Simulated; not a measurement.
# LaS (rocksalt): response to moved atoms and strain

Aim: move atoms of LaS (rocksalt) or strain its cell, and read the forces, the stress and the rise in energy.

Computed with an electronic-structure code (DFT r²SCAN, scalar-relativistic, plane waves, PAW, unless a step's input says otherwise).

1 further run of the same task is left out (it didn't finish).

## Step 1: The starting structure

The structure is cubic, space group Fm-3m (No. 225). Conventional cell: a = 5.889 Å, b = 5.889 Å, c = 5.889 Å, α = 90.00°, β = 90.00°, γ = 90.00°. Around La (site symmetry m-3m) lie 6 S at 2.94 Å. S (site symmetry m-3m) has 6 La at 2.94 Å as nearest neighbours.

Structure file:

```xyz
2
Lattice="0.0000 2.9443 2.9443 2.9443 0.0000 2.9443 2.9443 2.9443 0.0000" Properties=species:S:1:pos:R:3 pbc="T T T"
La    2.9443    2.9443    2.9443
S     0.0000    0.0000    0.0000
```

An earlier run at r²SCAN left this cell at 25.524 Å³/atom and 0.00 GPa (10×10×10 mesh).

The changes: atom 1 (La) moved 0.12 Å along y; strain e3 = -0.01, atoms carried along; all atoms moved at random (σ = 0.1 Å), cell strained at random (1 %).

## Step 2: Atom 1 (La) moved 0.12 Å along y

Contents of input.yaml:

```yaml
crystal:
  lattice:
    - [0.0, 2.9443048264, 2.9443048264]
    - [2.9443048264, 0.0, 2.9443048264]
    - [2.9443048264, 2.9443048264, 0.0]
  atoms:
    - { symbol: La, position: [0.5203783248, 0.4796216752, 0.5203783248] }
    - { symbol: S, position: [0.0, 0.0, 0.0] }
basis:
  ecutwfc: 500
  ecutrho_ratio: 4
kpoints:
  mp_grid: { grid: [10, 10, 10] }
hamiltonian:
  xc: r2scan
scf:
  occupations: { method: gaussian, width: 0.05 }
output:
  forces: true
  stress: true
  eigenvalues: true
  write_density: true
  write_potential: true
  elf: true
  volumetric_format: npy
```

On the command line:

```console
dft run input.yaml --threads 2 --pin off --max-ram 2662MiB --backend cpu --events-out ev --progress --plain --runs-dir out
```

Output, cut to the lines that bear on the results:

```text
Warning: RAYON_NUM_THREADS=2 ignored (pool sized by the plan → 2); use --threads N
[...]
Pseudopotentials: kind: paw
Pseudopotential: La, paw, valence charge 11, recommended cutoff 500 eV (meta_gga), La.paw
Pseudopotential: S, paw, valence charge 6, recommended cutoff 500 eV (meta_gga), S.paw
Functional definition: r2SCAN
[...]
Crystal: 2 atoms, lattice volume = 51.048 Å³
Basis set: ecut = 500 eV, 1291 PW (Γ), exchange–correlation on 128×128×128 points (64 copies of the dense FFT grid, shifted against one another)
Bands: 13, of which v1, the nominal top of the filled ones, is band 9 counted from 1 (8 counted from 0)
Symmetry: 8 space group operations
Space group: I4mm (ITA 107), of the structure as read, at distance tolerance 3.7e-5 Å
k-points: 102 of 1000 (time reversal used)
[...]
SCF iter   1: F=—  HF=-7175.268823 eV  |F-HF|=—  |Δ(HF+E_count)|=         —  Δρ=8.81e-3  dr2=4.84e-2  dr2_τ=9.29e-3  ethr=1.77e-3  ⟨swp⟩=4.7  Hψ=6877  notcnv=0
[...]
SCF iter   7: F=-7175.315840 eV  HF=-7175.315840 eV  |F-HF|=1.26e-8  |Δ(HF+E_count)|=   4.28e-8  Δρ=5.42e-6  dr2=2.27e-8  dr2_τ=7.79e-10  ethr=3.29e-10  ⟨swp⟩=6.0  Hψ=7956  notcnv=0
[...]
SCF converged after 7 iterations
Free energy (F): -7175.315840 eV
[...]
E sigma→0 (E₀):  -7175.315460 eV
Entropy (-TS):   -0.000759 eV (-0.379 meV/atom)
Fermi energy:    11.786298 eV
[...]
--- Forces (eV/Å), atoms counted from 1 ---
  atom   1  La     0.00000000    -0.78421267     0.00000000
  atom   2  S      0.00000000     0.78422254     0.00000000
[...]
--- Stress (GPa, compression-positive) ---
        0.015680      -0.000000       0.000000
       -0.000000       1.249288       0.000000
        0.000000      -0.000000       0.015680
  P = ⅓ Tr σ = 0.4269 GPa (4.269 kbar)
--- Band table (eV; the first three rows and the last of 102) ---
  k-point 0: bands = ["-22.6853", "-5.8053", "-5.7759", "-5.7759", "-2.9910", "8.0182", "8.0186", "8.0186", "11.9410", "11.9713", "11.9713", "12.9407", "12.9855"]
[...]
```

Run time: 10 s. Hardware: 2 threads of Arm Neoverse V2, shared host; peak memory 0.54 GiB.

Result: volume 25.524 Å³/atom, pressure 0.43 GPa, no gap.

Forces on the atoms, as numbers:

```csv
atom,x (eV/Å),y (eV/Å),z (eV/Å)
La1,0.000,-0.784,0.000
S2,0.000,0.784,0.000
```

The maps below are laid out on this run's own conventional cell (a, b, c = 4.164, 4.164, 5.889 Å).

Density in a lattice plane of the grid's cell (edges 4.16 and 5.89 Å, at 0.000 of the third edge), which holds La and S.

Values in e/Å³, 12 rows by 8 columns:
```
 1.03  1.00  0.36  0.10  0.06  0.10  0.36  1.00
 0.61  0.42  0.17  0.07  0.05  0.07  0.17  0.42
 0.33  0.22  0.10  0.05  0.04  0.05  0.10  0.22
 1.17  0.76  0.21  0.06  0.05  0.06  0.21  0.76
 1.50  1.62  0.56  0.09  0.06  0.09  0.56  1.62
 1.35  1.64  0.69  0.10  0.06  0.10  0.69  1.64
 1.58  1.33  0.38  0.08  0.06  0.08  0.38  1.33
 0.54  0.34  0.11  0.05  0.05  0.05  0.11  0.34
 0.20  0.15  0.08  0.05  0.04  0.05  0.08  0.15
 0.57  0.40  0.17  0.07  0.05  0.07  0.17  0.40
 1.00  0.99  0.37  0.11  0.06  0.11  0.37  0.98
-0.05  1.07  0.50  0.13  0.06  0.13  0.50  1.07
```
Columns run along the first of these edges and rows up along the second, over one cell in 8 and 12 even steps from the bottom left corner. Atoms in the plane (fractional): La at (0.00, 0.52), S at (0.00, 0.00).

ELF in the same plane.

Ten even steps from ' ' (0.01) to '@' (0.86):
```
::==%%@@@@##==..  ..==##@@@@%%==
%%@@@@@@%%**--..  ..--**%%@@@@@@
@@@@@@%%##++::......::++##%%@@@@
****++==--::..........::--==++**
::::..........................::
##**++::..    ......    ..--++**
@@@@@@%%==..    ..    ..==%%@@@@
++##@@@@##::          ::##@@@@##
  ::##@@%%--          --%%@@##::
  ..##@@%%--          --%%@@##..
==**@@@@##::          ::##@@@@**
@@@@@@@@++..          ..++@@@@@@
%%%%##==::    ......    ::==##%%
::::....    ..........    ....::
::::::......................::::
######**==--::......::--==**####
@@@@@@%%##++::......::++##%%@@@@
%%@@@@@@%%**--..  ..--**%%@@@@@@
::==%%@@@@##--..  ..--##@@@@%%==
  ..##@@@@##==..  ..==##@@@@##..
```
Columns run along the first of these edges and rows up along the second, over one cell in 16 and 20 even steps from the bottom left corner. Atoms in the plane (fractional): La at (0.00, 0.52), S at (0.00, 0.00).

Both are smooth fields of the valence electrons: close to the nuclei they are not physical.

The highest ELF values outside the cores: 0.86 in the shell around S, 0.9 Å from S.

## Step 3: Strain e3 = -0.01, atoms carried along

Contents of input.yaml:

```yaml
crystal:
  lattice:
    - [0.0, 2.9443048264, 2.9148617781]
    - [2.9443048264, 0.0, 2.9148617781]
    - [2.9443048264, 2.9443048264, 0.0]
  atoms:
    - { symbol: La, position: [0.5, 0.5, 0.5] }
    - { symbol: S, position: [0.0, 0.0, 0.0] }
basis:
  ecutwfc: 500
  ecutrho_ratio: 4
kpoints:
  mp_grid: { grid: [10, 10, 10] }
hamiltonian:
  xc: r2scan
scf:
  occupations: { method: gaussian, width: 0.05 }
output:
  forces: true
  stress: true
  eigenvalues: true
```

On the command line:

```console
dft run input.yaml --threads 2 --pin off --max-ram 2662MiB --backend cpu --events-out ev --progress --plain --runs-dir out
```

Output, cut to the lines that bear on the results:

```text
Warning: RAYON_NUM_THREADS=2 ignored (pool sized by the plan → 2); use --threads N
[...]
[... 4 set-up lines as earlier in the session ...]
[...]
Crystal: 2 atoms, lattice volume = 50.537 Å³
Basis set: ecut = 500 eV, 1259 PW (Γ), exchange–correlation on 128×128×128 points (64 copies of the dense FFT grid, shifted against one another)
Bands: 13, of which v1, the nominal top of the filled ones, is band 9 counted from 1 (8 counted from 0)
Symmetry: 16 space group operations
Space group: I4/mmm (ITA 139), of the structure as read, at distance tolerance 3.7e-5 Å
k-points: 102 of 1000
[...]
SCF iter   1: F=—  HF=-7175.309954 eV  |F-HF|=—  |Δ(HF+E_count)|=         —  Δρ=8.74e-3  dr2=4.77e-2  dr2_τ=9.43e-3  ethr=1.77e-3  ⟨swp⟩=4.7  Hψ=6868  notcnv=0
[...]
SCF iter   6: F=-7175.358902 eV  HF=-7175.358902 eV  |F-HF|=1.16e-8  |Δ(HF+E_count)|=   7.76e-7  Δρ=1.10e-5  dr2=6.89e-8  dr2_τ=2.66e-9  ethr=5.88e-10  ⟨swp⟩=6.0  Hψ=6904  notcnv=0
[...]
SCF converged after 6 iterations
Free energy (F): -7175.358902 eV
[...]
E sigma→0 (E₀):  -7175.358578 eV
Entropy (-TS):   -0.000647 eV (-0.324 meV/atom)
Fermi energy:    11.914477 eV
[...]
--- Forces (eV/Å), atoms counted from 1 ---
  atom   1  La     0.00000000     0.00000000     0.00000000
  atom   2  S      0.00000000     0.00000000    -0.00000000
[...]
--- Stress (GPa, compression-positive) ---
        0.219782       0.000000       0.000000
        0.000000       0.219782       0.000000
        0.000000       0.000000       2.221011
  P = ⅓ Tr σ = 0.8869 GPa (8.869 kbar)
--- Band table (eV; the first three rows and the last of 102) ---
  k-point 0: bands = ["-22.5314", "-5.6273", "-5.6182", "-5.6182", "-2.8939", "8.1729", "8.1729", "8.2155", "12.0222", "12.0222", "12.1158", "13.0372", "13.0762"]
[...]
```

Run time: 4.3 s. Hardware: 2 threads of Arm Neoverse V2, shared host; peak memory 0.53 GiB.

In short: volume 25.269 Å³/atom, pressure 0.89 GPa, no gap.

## Step 4: All atoms moved at random (σ = 0.1 Å), cell strained at random (1 %)

Contents of input.yaml:

```yaml
crystal:
  lattice:
    - [-0.0438226702, 2.8753486664, 2.8491922596]
    - [2.9259180641, -0.0718165634, 2.8771861528]
    - [2.927149798, 2.9045742935, -0.0730482973]
  atoms:
    - { symbol: La, position: [0.5100575691, 0.4835669345, 0.5077370773] }
    - { symbol: S, position: [-0.0100575691, 0.0164330655, -0.0077370773] }
basis:
  ecutwfc: 500
  ecutrho_ratio: 4
kpoints:
  mp_grid: { grid: [10, 10, 10] }
hamiltonian:
  xc: r2scan
scf:
  occupations: { method: gaussian, width: 0.05 }
output:
  forces: true
  stress: true
  eigenvalues: true
```

On the command line:

```console
dft run input.yaml --threads 2 --pin off --max-ram 2662MiB --backend cpu --events-out ev --progress --plain --runs-dir out
```

Output, cut to the lines that bear on the results:

```text
Warning: RAYON_NUM_THREADS=2 ignored (pool sized by the plan → 2); use --threads N
[...]
[... 4 set-up lines as earlier in the session ...]
[...]
Crystal: 2 atoms, lattice volume = 50.010 Å³
Basis set: ecut = 500 eV, 1285 PW (Γ), exchange–correlation on 120×120×128 points (64 copies of the dense FFT grid, shifted against one another)
Bands: 13, of which v1, the nominal top of the filled ones, is band 9 counted from 1 (8 counted from 0)
Symmetry: 1 space group operations
Space group: P1 (ITA 1), of the structure as read, at distance tolerance 3.7e-5 Å
k-points: 504 of 1000 (time reversal used)
[...]
SCF iter   1: F=—  HF=-7175.241337 eV  |F-HF|=—  |Δ(HF+E_count)|=         —  Δρ=8.71e-3  dr2=4.62e-2  dr2_τ=1.01e-2  ethr=1.77e-3  ⟨swp⟩=4.7  Hψ=34168  notcnv=0
[...]
SCF iter   6: F=-7175.293532 eV  HF=-7175.293532 eV  |F-HF|=9.16e-9  |Δ(HF+E_count)|=   8.33e-7  Δρ=1.18e-5  dr2=8.73e-8  dr2_τ=2.91e-9  ethr=5.88e-10  ⟨swp⟩=6.5  Hψ=35694  notcnv=0
[...]
SCF converged after 6 iterations
Free energy (F): -7175.293532 eV
[...]
E sigma→0 (E₀):  -7175.292996 eV
Entropy (-TS):   -0.001072 eV (-0.536 meV/atom)
Fermi energy:    12.041653 eV
[...]
--- Forces (eV/Å), atoms counted from 1 ---
  atom   1  La     0.32037647    -0.72925333     0.29022607
  atom   2  S     -0.32035658     0.72921890    -0.29021852
[...]
--- Stress (GPa, compression-positive) ---
        0.440667       0.520729       0.288931
        0.520729       2.750448       0.953323
        0.288931       0.953323       3.706338
  P = ⅓ Tr σ = 2.2992 GPa (22.992 kbar)
--- Band table (eV; the first three rows and the last of 504) ---
  k-point 0: bands = ["-22.3585", "-5.4888", "-5.4506", "-5.4213", "-2.7627", "8.2280", "8.2415", "8.3525", "12.0792", "12.1094", "12.4526", "13.1866", "13.2852"]
[...]
```

Run time: 30 s. Hardware: 2 threads of Arm Neoverse V2, shared host; peak memory 0.87 GiB.

Read off: volume 25.005 Å³/atom, pressure 2.30 GPa, metallic.

Forces on the atoms, as numbers:

| atom | x (eV/Å) | y (eV/Å) | z (eV/Å) |
| --- | --- | --- | --- |
| La1 | 0.320 | -0.729 | 0.290 |
| S2 | -0.320 | 0.729 | -0.290 |

## Step 5: Results

| change | change of free energy (meV/atom) | largest force (eV/Å) | largest change of stress (GPa) |
| --- | --- | --- | --- |
| atom 1 (La) moved 0.12 Å along y | 23.26 | 0.784 | 1.25 |
| strain e3 = -0.01, atoms carried along | 1.73 | 0.000 | 2.22 |
| all atoms moved at random (σ = 0.1 Å), cell strained at random (1 %) | 34.41 | 0.848 | 3.71 |

Moving atom 1 by 0.12 Å meets a restoring force of 0.784 eV/Å along the move, a force constant of about 6.5 eV/Å². The strain e3 = -0.01 changes that stress component by +2.22 GPa (compression positive), a ratio of 222 GPa; that is a secant over a finite strain with the atoms carried along, not the elastic constant. No change lowers the energy by more than 0.5 meV/atom; other distortions weren't tried. Spin polarisation wasn't allowed in this run.
